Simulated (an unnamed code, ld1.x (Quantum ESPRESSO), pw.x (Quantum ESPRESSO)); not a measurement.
# From atom to crystal: PAW potential for rubidium

Rb (Z = 37), PAW, made with ld1.x (Quantum ESPRESSO) 7.5 (PBE, scalar-relativistic). Core [Ar] 3d10, reference 4s2 4p6 4d1 5s0 5p0. Waves: 4s (bound): rcut 1.90, rcutus 2.15 bohr; 5s (bound, empty): rcut 1.90, rcutus 2.15 bohr; 4p (bound): rcut 2.40, rcutus 3.20 bohr; 5p (bound, empty): rcut 2.40, rcutus 3.20 bohr; 4d (bound): rcut 3.65, rcutus 4.70 bohr; 4d channel at 0.9 Ry: rcut 3.65, rcutus 4.70 bohr. Local part: all-electron potential smoothed inside 2.45 bohr (lloc = -1). Core correction: Bessel-smoothed model core inside 1.45 bohr. Augmentation charge: BESSEL, radius 1.80 bohr.

Atomic tests: configuration tests: test run stopped at test 1 of 7 (negative rho); lowest eigenvalue of the overlap operator: -34.33 (p channel); it is negative, so in a basis up to 400 Ry S is not positive definite.

Crystal test: bcc Rb in pw.x 7.5, no spin, 8³ k-points, Fermi–Dirac smearing 0.01 Ry, cutoffs 40/320 Ry. The lattice is a test structure that the element need not adopt, and mesh and smearing are coarse.

pw.x input:

```
&control
  calculation='scf', prefix='x', pseudo_dir='./', outdir='./tmp', tstress=.true., disk_io='none'
/
&system
  ibrav=0, nat=1, ntyp=1, ecutwfc=40, ecutrho=320, nbnd=12,
  occupations='smearing', smearing='fd', degauss=0.01
/
&electrons
  conv_thr=1e-09, mixing_beta=0.4, electron_maxstep=70
/
ATOMIC_SPECIES
Rb 1.0 Rb.UPF
CELL_PARAMETERS angstrom
  -2.84181503 2.84181503 2.84181503
  2.84181503 -2.84181503 2.84181503
  2.84181503 2.84181503 -2.84181503
ATOMIC_POSITIONS crystal
Rb 0.0000 0.0000 0.0000
K_POINTS automatic
8 8 8 0 0 0
```

```bash
pw.x < Rb.scf.in > Rb.scf.out
```

Q: How does the run end?

A: Failed (cdiaghg: S matrix not positive definite). The atomic test gives a lowest overlap eigenvalue of -34.33 in the p channel. The ghost test of this file was not conclusive. Its overlap operator is not positive definite. Atomic configuration tests: test run stopped at test 1 of 7 (negative rho). The logarithmic derivative shows an extra or strongly shifted pseudo pole above the reference energy (p near 1.64 Ry). The log shows:

```
Message from routine setup:
     using ibrav=0 with symmetry is DISCOURAGED, use correct ibrav instead
     lattice parameter (alat)  =       9.3015  a.u.
     unit-cell volume          =     619.5039 (a.u.)^3
     number of electrons       =         9.00
     number of Kohn-Sham states=           12
     kinetic-energy cutoff     =      40.0000  Ry
     charge density cutoff     =     320.0000  Ry
     scf convergence threshold =      1.0E-09
     Exchange-correlation= SLA  PW   PBX  PBC
     number of k points=    29  Fermi-Dirac smearing, width (Ry)=  0.0100
     Error in routine cdiaghg (24):
     S matrix not positive definite
```
